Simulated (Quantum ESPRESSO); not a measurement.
## Cd K ELNES/XANES of CdS (Greenockite, P6_3mc) from DFT

What does one-electron theory with a core hole give for the Cd K edge of CdS (Greenockite, P6_3mc)?

Method: X-ray absorption near-edge structure, plane-wave PAW PBE, one-electron final states by a Lanczos continued fraction, in Quantum ESPRESSO 7.5.

The database entry behind the starting cell differs from later determinations by our own check (about 0.35 % long), so it need not match the best structure at ambient conditions.

**1. The structure**

It takes space group P6_3mc (No. 186, hexagonal). The conventional cell has a = 4.150 Å, b = 4.150 Å, c = 6.737 Å, α = 90.00°, β = 90.00°, γ = 120.00°. Nearest to Cd lie 4 S at 2.53 to 2.54 Å. Nearest to S lie 4 Cd at 2.53 to 2.54 Å. Farther neighbours and most contacts between anions are not listed.

Structure file:

```cif
data_structure
_symmetry_space_group_name_H-M 'P6_3mc'
_symmetry_Int_Tables_number 186
_cell_length_a 4.1500
_cell_length_b 4.1500
_cell_length_c 6.7370
_cell_angle_alpha 90.000
_cell_angle_beta 90.000
_cell_angle_gamma 120.000
_cell_volume 100.48
loop_
_atom_site_label
_atom_site_type_symbol
_atom_site_symmetry_multiplicity
_atom_site_Wyckoff_symbol
_atom_site_fract_x
_atom_site_fract_y
_atom_site_fract_z
_atom_site_occupancy
Cd1 Cd 2 b 0.66667 0.33333 0.50000 1
S1 S 2 b 0.66667 0.33333 0.87500 1
```

**2. Ground state of the crystal**

A plain self-consistent run shows whether there is a gap, which decides the set-up of the core-hole run.

Contents of scf.in:

```
&control
   calculation='scf', prefix='x', pseudo_dir='../pp', outdir='tmp', tprnfor=.true.
/
&system
   ibrav=0, nat=4, ntyp=3, nbnd=22
   ecutwfc=40, ecutrho=560
   occupations='smearing', smearing='mv', degauss=0.015
/
&electrons
   conv_thr=4.0e-08, electron_maxstep=120
   mixing_beta=0.5
/
ATOMIC_SPECIES
Cd3 1.0 Cd.pbe-n-kjpaw.UPF
Cd 1.0 Cd.pbe-n-kjpaw.UPF
S 1.0 S.pbe-nl-kjpaw.UPF
CELL_PARAMETERS angstrom
  4.15000000 0.00000000 0.00000000
  -2.07500000 3.59400543 0.00000000
  0.00000000 0.00000000 6.73700000
ATOMIC_POSITIONS crystal
Cd3  0.66666667 0.33333333 0.50000000
Cd   0.33333333 0.66666667 0.00000000
S    0.66666667 0.33333333 0.87500000
S    0.33333333 0.66666667 0.37500000
K_POINTS automatic
7 7 4 0 0 0
```

Contents of Cd.pbe-n-kjpaw.ld1.in:

```
&input
   title='Cd', zed=48., rel=1, iswitch=3, dft='PBE',
   config='[Kr] 5s2 5p0.5 4d9.5'
/
&inputp
   file_pseudopw='Cd.pbe-n-kjpaw.UPF', author='',
   lpaw=.true.,
   pseudotype=3,
   lloc=-1,
   rcloc=2.4,
   which_augfun='PSQ',
   rmatch_augfun_nc=.true.,
   nlcc=.true.,
   new_core_ps=.true.,
   rcore=1.8,
   tm=.true.,
   lgipaw_reconstruction=.true., use_paw_as_gipaw=.true.
/
6
5S  1  0  2.00  0.00  1.60  2.30  0.0
5S  1  0  0.00  6.00  1.60  2.30  0.0
5P  2  1  0.50  0.00  1.60  2.30  0.0
5P  2  1  0.00  8.00  1.60  2.30  0.0
4D  3  2  9.50  0.00  0.75  1.80  0.0
4D  3  2  0.00  4.30  0.75  1.80  0.0
```

Contents of S.pbe-nl-kjpaw.ld1.in:

```
&input
   title='S', zed=16., rel=1, iswitch=3, dft='PBE',
   config='[Ne] 3s2 3p4 3d-1'
/
&inputp
   file_pseudopw='S.pbe-nl-kjpaw.UPF', author='',
   lpaw=.true.,
   pseudotype=3,
   lloc=2,
   which_augfun='PSQ',
   rmatch_augfun_nc=.true.,
   nlcc=.true.,
   new_core_ps=.true.,
   rcore=1.5,
   tm=.true.,
   lgipaw_reconstruction=.true., use_paw_as_gipaw=.true.
/
5
3S  1  0  2.00  0.00  1.50  1.70  0.0
3S  1  0  0.00  6.00  1.50  1.70  0.0
3P  2  1  4.00  0.00  1.50  1.70  0.0
3P  2  1  0.00  3.00  1.50  1.70  0.0
3D  3  2  0.00  1.50  1.60  1.60  0.0
```

Run with:

```bash
$ OMP_NUM_THREADS=1 mpirun --oversubscribe --bind-to none -np 4 pw.x -nk 4 -in scf.in > scf.out
```

Output:

```text
     [... banner and references ...]
using ibrav=0 with symmetry is DISCOURAGED, use correct ibrav instead

     G-vector sticks info
     --------------------

     Using Slab Decomposition

     bravais-lattice index     =            0
     lattice parameter (alat)  =       7.8424  a.u.
     unit-cell volume          =     678.0941 (a.u.)^3
     number of atoms/cell      =            4
     number of atomic types    =            3
     number of electrons       =        36.00
     number of Kohn-Sham states=           22
     kinetic-energy cutoff     =      40.0000  Ry
     charge density cutoff     =     560.0000  Ry
     scf convergence threshold =      4.0E-08
     mixing beta               =       0.5000
     number of iterations used =            8  plain     mixing
     Exchange-correlation= SLA  PW   PBX  PBC
                           (   1   4   3   4   0   0   0)

     celldm(1)=   7.842363  celldm(2)=   0.000000  celldm(3)=   0.000000
     celldm(4)=   0.000000  celldm(5)=   0.000000  celldm(6)=   0.000000

     crystal axes: (cart. coord. in units of alat)
               a(1) = (   1.000000   0.000000   0.000000 )
               a(2) = (  -0.500000   0.866025   0.000000 )
               a(3) = (   0.000000   0.000000   1.623373 )

     reciprocal axes: (cart. coord. in units 2 pi/alat)
               b(1) = (  1.000000  0.577350 -0.000000 )
               b(2) = (  0.000000  1.154701  0.000000 )
               b(3) = (  0.000000 -0.000000  0.616001 )

     PseudoPot. #1 for Cd:     Pseudo is Projector augmented-wave + core cor, Zval = 12.0

     PseudoPot. #2 for Cd:     Pseudo is Projector augmented-wave + core cor, Zval = 12.0

     ../pp/S.pbe-nl-kjpaw.UPF
     Pseudo is Projector augmented-wave + core cor, Zval =  6.0
     Shape of augmentation charge: PSQ
     Using radial grid of 1151 points,  4 beta functions with:
                l(1) =   0
                l(2) =   0
                l(3) =   1
                l(4) =   1
     Q(r) pseudized with 0 coefficients

     atomic species   valence    mass     pseudopotential
     Cd3              12.00     1.00000     Cd( 1.00)
     Cd               12.00     1.00000     Cd( 1.00)
     S                 6.00     1.00000     S ( 1.00)

      6 Sym. Ops. (no inversion) found

   Cartesian axes

     site n.     atom                  positions (alat units)
         1        Cd3    tau(   1) = (   0.5000000   0.2886751   0.8116867  )
         2        Cd     tau(   2) = (  -0.0000000   0.5773503   0.0000000  )
         3        S      tau(   3) = (   0.5000000   0.2886751   1.4204518  )
         4        S      tau(   4) = (  -0.0000000   0.5773503   0.6087651  )

     number of k points=    28  Marzari-Vanderbilt smearing, width (Ry)=  0.0150
                       cart. coord. in units 2pi/alat
        k(    1) = (   0.0000000   0.0000000   0.0000000), wk =   0.0102041
        k(    2) = (   0.0000000   0.0000000   0.1540003), wk =   0.0204082
        k(    3) = (   0.0000000   0.0000000  -0.3080006), wk =   0.0102041
        k(    4) = (   0.0000000   0.1649572   0.0000000), wk =   0.0612245
        k(    5) = (   0.0000000   0.1649572   0.1540003), wk =   0.0612245
[...]
k(   26) = (   0.0000000  -0.3299144   0.1540003), wk =   0.0612245
        k(   27) = (   0.0000000  -0.4948717   0.1540003), wk =   0.0612245
        k(   28) = (  -0.1428571  -0.4123930   0.1540003), wk =   0.1224490

     Dense  grid:   151829 G-vectors     FFT dimensions: (  60,  60,  96)

     Smooth grid:    23199 G-vectors     FFT dimensions: (  32,  32,  54)

     Initial potential from superposition of free atoms

     starting charge      35.9902, renormalised to      36.0000
     Starting wfcs are   26 randomized atomic wfcs
     Checking if some PAW data can be deallocated...

     per-process dynamical memory:    95.7 Mb

     Self-consistent Calculation

[...]
ethr =  1.75E-08,  avg # of iterations =  3.6

     total energy              =    -896.39257410 Ry
     estimated scf accuracy    <       0.00000011 Ry

     iteration # 10     ecut=    40.00 Ry     beta= 0.50
     Davidson diagonalization with overlap
     ethr =  3.08E-10,  avg # of iterations =  8.5

     total energy              =    -896.39257429 Ry
     estimated scf accuracy    <       0.00000069 Ry

     iteration # 11     ecut=    40.00 Ry     beta= 0.50
     Davidson diagonalization with overlap
     ethr =  3.08E-10,  avg # of iterations =  3.7

     End of self-consistent calculation

          k = 0.0000 0.0000 0.0000 (  2875 PWs)   bands (ev):

    -6.8639  -6.4384  -2.2103  -2.1882  -2.1882  -2.1019  -2.1019  -1.7871
    -1.7871  -1.6974  -1.6974  -1.3635   1.0979   4.6813   4.6813   5.3991
     5.4416   5.4416   6.6294   8.2285  11.9085  11.9085

          k = 0.0000 0.0000 0.1540 (  2888 PWs)   bands (ev):

    -6.8002  -6.4983  -2.1789  -2.1789  -2.1650  -2.1181  -2.1181  -1.7711
    -1.7711  -1.7075  -1.7075  -1.6308   1.7068   4.4039   4.7862   4.7862
     5.3231   5.3231   7.5176   8.3010  11.7628  11.9804

          k = 0.0000 0.0000-0.3080 (  2894 PWs)   bands (ev):

    -6.6474  -6.6474  -2.1519  -2.1519  -2.1519  -2.1519  -1.9860  -1.9860
[...]
5.0479   5.0479   8.2782   8.2782  11.6340  11.6341

          k = 0.0000 0.1650 0.0000 (  2881 PWs)   bands (ev):

[...]
5.2512   5.3048   7.5707   8.9205  11.3242  12.1885

          k = 0.0000 0.1650 0.1540 (  2889 PWs)   bands (ev):

[...]
5.0148   5.1682   8.1030   8.9856  11.2855  11.7074

          k = 0.0000 0.1650-0.3080 (  2886 PWs)   bands (ev):

[...]
k = 0.0000 0.3299 0.0000 (  2884 PWs)   bands (ev):

[...]
k = 0.0000 0.3299-0.3080 (  2908 PWs)   bands (ev):

[...]
k = 0.0000 0.4949-0.3080 (  2900 PWs)   bands (ev):

[...]
k = 0.1429 0.2474-0.3080 (  2904 PWs)   bands (ev):

[...]
k = 0.1429 0.4124-0.3080 (  2882 PWs)   bands (ev):

[...]
k = 0.1429 0.5774 0.1540 (  2907 PWs)   bands (ev):

[...]
k = 0.1429 0.5774-0.3080 (  2922 PWs)   bands (ev):

[...]
k = 0.2857 0.4949 0.0000 (  2910 PWs)   bands (ev):

[...]
k = 0.2857 0.4949 0.1540 (  2913 PWs)   bands (ev):

[...]
k = 0.2857 0.4949-0.3080 (  2912 PWs)   bands (ev):

[...]
k = 0.0000-0.1650 0.1540 (  2889 PWs)   bands (ev):

[...]
k = 0.0000-0.3299 0.1540 (  2887 PWs)   bands (ev):

[...]
4.7294   4.8280   8.6809   9.5634  10.9379  11.2393

          k = 0.0000-0.4949 0.1540 (  2904 PWs)   bands (ev):

[...]
-1.7181  -1.6774  -1.4971  -1.2714   1.3415   1.8654   3.2641   3.7825
     4.4112   4.5661   8.7588   9.3992  10.9896  11.0991

          k =-0.1429-0.4124 0.1540 (  2895 PWs)   bands (ev):

    -6.4844  -6.3481  -2.0906  -2.0779  -1.9866  -1.9524  -1.8507  -1.8231
    -1.7385  -1.7203  -1.5838  -1.2676   1.5711   2.2025   3.2549   3.5543
     4.3094   4.5694   9.1706  10.0269  10.8518  11.3100

     the Fermi energy is     6.1879 ev

!    total energy              =    -896.39257437 Ry
     total all-electron energy =    -23975.693689 Ry
     estimated scf accuracy    <       0.00000003 Ry
     smearing contrib. (-TS)   =       0.00000003 Ry
     internal energy E=F+TS    =    -896.39257440 Ry

     The total energy is F=E-TS. E is the sum of the following terms:
     one-electron contribution =     -73.30507069 Ry
     hartree contribution      =      66.28909963 Ry
     xc contribution           =     -56.03430972 Ry
     ewald contribution        =    -169.76338554 Ry
     one-center paw contrib.   =    -663.57890809 Ry

     convergence has been achieved in  11 iterations

     Forces acting on atoms (cartesian axes, Ry/au):

     atom    1 type  1   force =     0.00000000   -0.00000000   -0.00271158
     atom    2 type  2   force =     0.00000000    0.00000000   -0.00271808
     atom    3 type  3   force =     0.00000000   -0.00000000    0.00272697
     atom    4 type  3   force =     0.00000000    0.00000000    0.00270269

     Total force =     0.005430     Total SCF correction =     0.000050

     XML data file, charge density, pseudopotentials, collected wavefunctions

=------------------------------------------------------------------------------=
   JOB DONE.
=------------------------------------------------------------------------------=
```

Run time: 19 s. Hardware: 4 MPI ranks of Intel Xeon Platinum 8488C (Sapphire Rapids), shared host; peak memory 0.25 GiB; 76 s of CPU time.

Absorbing atoms carry a label of their own (element plus a letter or digit), as the spectrum program needs them as separate species.

The mesh shows a gap of 1.19 eV, so the hole is first treated in a charged cell, without the excited electron.

**3. Spectrum without a core hole, Cd atom 1**

Without a hole the spectrum is the empty density of states of the right symmetry on the absorber, weighted by matrix elements. It needs only the small cell and serves as the baseline.

The absorber has 1 S at 2.53 Å and 3 S at 2.54 Å (tetrahedral, site symmetry 3m).

Contents of xspectra.in:

```
&input_xspectra
   calculation='xanes_dipole', edge='K'
   prefix='x', outdir='tmp', xiabs=1, xe0=6.0355
   xonly_plot=.false., x_save_file='xanes.sav'
   xniter=3000, xcheck_conv=20, xerror=0.005
   xcoordcrys=.false., xepsilon(1)=1, xepsilon(2)=0, xepsilon(3)=0
/
&plot
   xnepoint=501, xemin=-10, xemax=70, terminator=.true., cut_occ_states=.true.
   xgamma=0.4
/
&pseudos
   filecore='../Cd.wfc'
/
&cut_occ
   cut_desmooth=0.1, cut_stepl=0.05, cut_stepu=0.05, cut_ierror=1e-5
/
5 5 3 0 0 0
```

Run with:

```bash
$ OMP_NUM_THREADS=1 mpirun --oversubscribe --bind-to none -np 4 xspectra.x -nk 4 -in xspectra.in > xspectra.out
```

Output:

```text
     [... banner and references ...]
Reading input_file

     calculation: xanes_dipole

     xepsilon  [cartesian coordinates]:   1.000000   0.000000   0.000000

     xonly_plot: FALSE
        => complete calculation: Lanczos + spectrum plot

     filecore (core-wavefunction file): ../Cd.wfc

     main plot parameters:
        cut_occ_states: TRUE
        gamma_mode:  constant
        -> using xgamma [eV]:  0.40
        xemin [eV]: -10.00
        xemax [eV]:  70.00
        xnepoint:  501
        xe0 [eV]:   6.035500 (energy zero read in input file)

[...]
x_save_file name:
     ->  xanes.sav
     x_save_file version:  2

     ... End STEP 1 ...

     ... Begin STEP 2 ...

     The spectrum is calculated using the following parameters:
        xe0 [eV]:    6.0355
        the occupied states are elimintate from the spectrum
        xemin [eV]: -10.00
        xemax [eV]:  70.00
        xnepoint:  501
        constant broadening parameter [eV]:    0.400
        Core level energy [eV]: -0.2671E+05
         (from electron binding energy of neutral atoms in X-ray data booklet)

     Cross-section successfully written in xanes.dat

     ... End STEP 2 ...

                                END JOB XSpectra
```

It took 34 s on 4 MPI ranks; peak memory 0.22 GiB.

The core hole lives too briefly for so narrow a line (tabulated full width 7.3 eV). The run keeps xgamma small, and the tables are broadened afterwards: Lorentzian half width 3.64 eV (not a setting of the program: the run's 0.4 eV curve was folded afterwards with a further Lorentzian).

The Cd K spectrum, Cd atom 1, no core hole (energy from the lowest empty level; intensity scaled to a mean of 1 over the first 20 eV; folded afterwards to Lorentzian half width 3.64 eV; the points at xe0, where the cut of filled states can leave a spike, are interpolated; polarised curves are means over the symmetry-equivalent atoms):

| E (eV) | isotropic | ε ⊥ c | ε ∥ c |
| --- | --- | --- | --- |
| -2.0 | 0.26 | 0.26 | 0.26 |
| -1.0 | 0.31 | 0.31 | 0.31 |
| 0.0 | 0.37 | 0.37 | 0.37 |
| 1.0 | 0.46 | 0.46 | 0.46 |
| 2.0 | 0.56 | 0.56 | 0.56 |
| 3.0 | 0.68 | 0.69 | 0.68 |
| 4.0 | 0.81 | 0.82 | 0.81 |
| 5.0 | 0.94 | 0.94 | 0.93 |
| 6.0 | 1.03 | 1.03 | 1.02 |
| 7.0 | 1.08 | 1.09 | 1.07 |
| 8.0 | 1.10 | 1.11 | 1.09 |
| 9.0 | 1.11 | 1.11 | 1.11 |
| 10.0 | 1.11 | 1.11 | 1.12 |
| 11.0 | 1.12 | 1.11 | 1.13 |
| 12.0 | 1.13 | 1.13 | 1.15 |
| 13.0 | 1.15 | 1.14 | 1.16 |
| 14.0 | 1.15 | 1.15 | 1.16 |
| 15.0 | 1.15 | 1.15 | 1.15 |
| 16.0 | 1.16 | 1.16 | 1.15 |
| 17.0 | 1.16 | 1.16 | 1.14 |
| 18.0 | 1.15 | 1.16 | 1.14 |
| 19.0 | 1.14 | 1.15 | 1.14 |
| 20.0 | 1.14 | 1.14 | 1.14 |
| 21.0 | 1.14 | 1.14 | 1.14 |
| 22.0 | 1.14 | 1.14 | 1.15 |
| 23.0 | 1.14 | 1.14 | 1.16 |
| 24.0 | 1.15 | 1.15 | 1.17 |
| 25.0 | 1.17 | 1.16 | 1.17 |
| 26.0 | 1.18 | 1.19 | 1.17 |
| 27.0 | 1.18 | 1.20 | 1.16 |
| 28.0 | 1.17 | 1.19 | 1.15 |
| 29.0 | 1.16 | 1.16 | 1.14 |
| 30.0 | 1.14 | 1.14 | 1.14 |
| 31.0 | 1.13 | 1.13 | 1.15 |
| 32.0 | 1.13 | 1.12 | 1.15 |

Main maxima below 30 eV (height): 16.9 eV (1.16) and 26.8 eV (1.19). A K edge sees empty p states on the absorber.

**4. Supercell without a hole, the energy reference**

The photon energy needs a difference of total energies, so the cell and mesh of the coming hole run are first run without a hole.

Contents of scf.in:

```
&control
   calculation='scf', prefix='x', pseudo_dir='../pp', outdir='tmp', tprnfor=.true.
/
&system
   ibrav=0, nat=12, ntyp=2, nbnd=58
   ecutwfc=40, ecutrho=560
   occupations='fixed'
/
&electrons
   conv_thr=1.2e-07, electron_maxstep=120
   mixing_beta=0.5
/
ATOMIC_SPECIES
Cd 1.0 Cd.pbe-n-kjpaw.UPF
S 1.0 S.pbe-nl-kjpaw.UPF
CELL_PARAMETERS angstrom
  0.00000000 -7.18801085 0.00000000
  6.22500000 -3.59400543 0.00000000
  -2.07500000 3.59400543 6.73700000
ATOMIC_POSITIONS crystal
Cd   0.83333333 0.50000000 0.50000000
Cd   0.16666667 0.83333333 0.50000000
Cd   0.50000000 0.16666667 0.50000000
Cd   0.66666667 0.00000000 0.00000000
Cd   0.00000000 0.33333333 0.00000000
Cd   0.33333333 0.66666667 0.00000000
S    0.95833333 0.62500000 0.87500000
S    0.29166667 0.95833333 0.87500000
S    0.62500000 0.29166667 0.87500000
S    0.79166667 0.12500000 0.37500000
S    0.12500000 0.45833333 0.37500000
S    0.45833333 0.79166667 0.37500000
K_POINTS automatic
3 3 3 0 0 0
```

Run with:

```bash
$ OMP_NUM_THREADS=1 mpirun --oversubscribe --bind-to none -np 4 pw.x -nk 4 -in scf.in > scf.out
```

Output:

```text
     [... banner and references ...]
[banner, memory and clock lines left out]
Found identity + (  0.3333  0.3333  0.0000) symmetry
     This is a supercell, fractional translations are disabled
     using ibrav=0 with symmetry is DISCOURAGED, use correct ibrav instead

     G-vector sticks info

     bravais-lattice index     =            0
     lattice parameter (alat)  =      13.5834  a.u.
     unit-cell volume          =    2034.2823 (a.u.)^3
     number of atoms/cell      =           12
[...]
Forces acting on atoms (cartesian axes, Ry/au):

     atom    1 type  1   force =    -0.00000310    0.00000291   -0.00267389
     atom    2 type  1   force =    -0.00000097   -0.00000414   -0.00267389
     atom    3 type  1   force =     0.00000407    0.00000123   -0.00267389
[...]
atom   11 type  2   force =    -0.00000162    0.00000133    0.00267358
     atom   12 type  2   force =     0.00000196    0.00000074    0.00267358

     Total force =     0.009251     Total SCF correction =     0.000060

     XML data file, charge density, pseudopotentials, collected wavefunctions
[key lines of the parts left out:]
!    total energy              =   -2689.17700638 Ry
convergence has been achieved in  12 iterations
```

The job ended after 67 s (4 MPI ranks; peak memory 0.63 GiB).

Reference energy: -978617.782 eV with the cores included.

[end of part 1 of 4]

[Banner, clock and machine lines of the logs are left out without a mark of their own.]

[Logs are printed without paths, hosts, clocks, repeated set-up lines and the standing remarks that a program may print on its own settings, such as how far it seeks lower states.]

[Hosts, paths, dates, database ids (printed as entryN), source tags and the programs' standing remarks are cut or masked in the printed files.]

[Lists of maxima count a maximum above −3 eV only where it reaches 4 % of the highest in the window and stands out from its surroundings by 2 % of it (1.5 % where it reaches 55 %); shoulders and weaker maxima are passed over, and of the rest the first, up to two pre-edge ones and the few strongest are named.]
